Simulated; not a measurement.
## A series in temperature on CsH

Harmonic vibrational free energy, entropy and heat capacity at constant volume, per atom, from the force constants of a q mesh, imaginary modes left out; plane waves with PAW datasets, Gamma-centred k mesh. The results are calculated, by an electronic-structure code.

Structure of every row (space group Fm-3m, No. 225):
```
CsH
1.0
      2.2753     1.3136     3.7143
     -2.2753     1.3136     3.7143
      0.0000    -2.6273     3.7143
Cs H
1 1
Direct
  0.50000 0.50000 0.50000
  0.00000 0.00000 0.00000
```

Settings of every row: functional PBE; dispersion none; spin none; wave cutoff 420 eV; k mesh 9x9x9; occupations fixed; smearing width 0 eV; pressure 0 GPa; phonon method linear response; q mesh 3x3x3.

Limits: image ties in doubt; no spin-orbit coupling, which can matter with elements this heavy; the cell comes from a prototype or a list of computed structures and needn't be the stable phase.

| row | temperature (K) | phonon heat capacity (kB/atom) | phonon entropy (kB/atom) | phonon free energy (meV/atom) |
| --- | --- | --- | --- | --- |
| 1 | 200 | 2.115 | 3.574 | 12 |
| 2 | 300 | 2.483 | 4.509 | -23 |
| 3 | 400 | 2.674 | 5.253 | -65.2 |
| 4 | 500 | 2.78 | 5.862 | -113.1 |
| 5 | 600 | 2.842 | 6.375 | -165.9 |
| 6 | 700 | 2.882 | 6.816 | -222.8 |
| 7 | 800 | 2.908 | 7.202 | -283.2 |
| 8 | 900 | ? | ? | ? |
| 9 | 1000 | 2.94 | 7.855 | -413.2 |

Question: what phonon heat capacity and phonon entropy should row 8 give?

Worked fit of phonon heat capacity. At high temperature a harmonic heat capacity falls short of its limit by a term in 1/T², so take t = (100 K / T)². The shown rows have t = 0.25, 0.11111, 0.0625, 0.04, 0.02778, 0.02041, 0.01562, 0.01. Least squares give phonon heat capacity = 2.9906 − 5.5003 × t + 8.001 × t² kB/atom; a straight line predicts inner rows, each left out in turn, worse (root mean square 0.044 against 0.0063 kB/atom). The rows lie off it by -0.001, 0.005, -0.004, -0.003, -0.002, 0.000, 0.001, 0.004 (root mean square 0.003 kB/atom), a smooth pattern that one more power would take up: the form is only approximate. The constant, 2.9906 kB/atom, is to be held against the harmonic limit of 3 k_B an atom. The withheld row has t = 0.01235, so the fit gives 2.9906 − 5.5003 × (0.01235) + 8.001 × (0.01235)² = 2.924 kB/atom.

The calculation gave 2.927 kB/atom. The fit lies 0.003 kB/atom (0.36 % of the column's range) below it; its largest miss of a shown row is 0.005 kB/atom.

Worked fit of phonon entropy. Entropy rises as the heat capacity times the change of ln T, so take t = ln(T / 300 K). The shown rows have t = -0.4055, 0, 0.2877, 0.5108, 0.6931, 0.8473, 0.9808, 1.204. Least squares give phonon entropy = 4.528 + 2.47952 × t + 0.24549 × t² kB/atom; a straight line predicts inner rows, each left out in turn, worse (root mean square 0.054 against 0.015 kB/atom). The rows lie off it by 0.011, -0.019, -0.009, 0.003, 0.011, 0.011, 0.006, -0.014 (root mean square 0.011 kB/atom), a smooth pattern that one more power would take up: the form is only approximate. The slope at t = 0, 2.48 kB/atom, estimates the heat capacity at 300 K. The withheld row has t = 1.0986, so the fit gives 4.528 + 2.47952 × (1.0986) + 0.24549 × (1.0986)² = 7.548 kB/atom.

The calculation gave 7.546 kB/atom. The fit lies 0.002 kB/atom (0.047 % of the column's range) above it; its largest miss of a shown row is 0.019 kB/atom.

The other values of row 8: phonon free energy -346.8 meV/atom.

The PBE phonon run behind this needed 4.7 min of wall time on one thread of Intel Xeon 6975P-C (Granite Rapids), with a peak memory of 1.3 GiB. Launch command: `dft run input.yaml --threads 1 --pin off --max-ram 2048MiB --backend cpu --events-out ev --progress --plain --runs-dir out`. The host was shared with other jobs. The program was a development build.
